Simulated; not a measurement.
**Calculated Ta-181 nuclear quadrupole resonance for Ta₂C under strain**

Cell: a structure deposited in the COD, relaxed with PBE at fixed cell and then changed (z compressed by 2 %, ions relaxed).

```yaml
crystal:
  lattice:
    - [3.10590, 0.00000, 0.00000]
    - [-1.55295, 2.68979, 0.00000]
    - [0.00000, 0.00000, 4.84747]
  atoms:
    - { symbol: Ta, position: [0.33333, 0.66667, 0.25470] }
    - { symbol: Ta, position: [0.66667, 0.33333, 0.74530] }
    - { symbol: C, position: [0.00000, 0.00000, 0.00000] }
```

Sites (sets of like atoms) are named by element and the number of their first atom in this list.

Computed with an electronic-structure code: DFT, PBE, plane waves and PAW, scalar-relativistic, 420 eV cutoff, Γ-centred 17×17×10 k-points, Fermi–Dirac smearing 0.05 eV.

Ta-181: I = 7/2, Q = 3170 mb (year-2017 value). Static lattice, zero field.

**Question.** The simulated lines lie at 61.0, 122.0, 183.0 MHz. What are |C_Q|, η and |V_zz| at Ta?

**Answer.** For I = 7/2 and η = 0 the lines are |C_Q|/14 times 1, 2 and 3; η shifts the lowest up most. Here |C_Q| = 854 MHz, η = 0.00 and |V_zz| = 11.14 × 10²¹ V/m². The calculation gives V_zz negative; the lines don't show the sign. The site has 3 C at 2.18 Å.

An axis of threefold or higher order runs through Ta, so V_zz lies along it and η is zero.

With no gap above 0.1 eV, as in a metal, the gradients converge slowly in k; expect changes of a tenth or more on a denser mesh. Without spin–orbit coupling the gradients at and beside Ta can be off by some per cent, at some sites by more. With these PAW files V_zz is typically within 2 to 3 % of all-electron values, but misses above 10 % occur on Ta. At this changed cell the PBE pressure is 9 GPa.

The run behind this (3 atoms in its input) took 31 s on one thread of Intel Xeon Platinum 8259CL (Skylake/Cascade Lake), with a peak memory of 0.63 GiB. The command was `dft run input.yaml --threads 1 --pin off --max-ram 3072MiB --backend cpu --events-out ev --progress --plain --runs-dir out`. The host was shared with other jobs. The program was a development build.
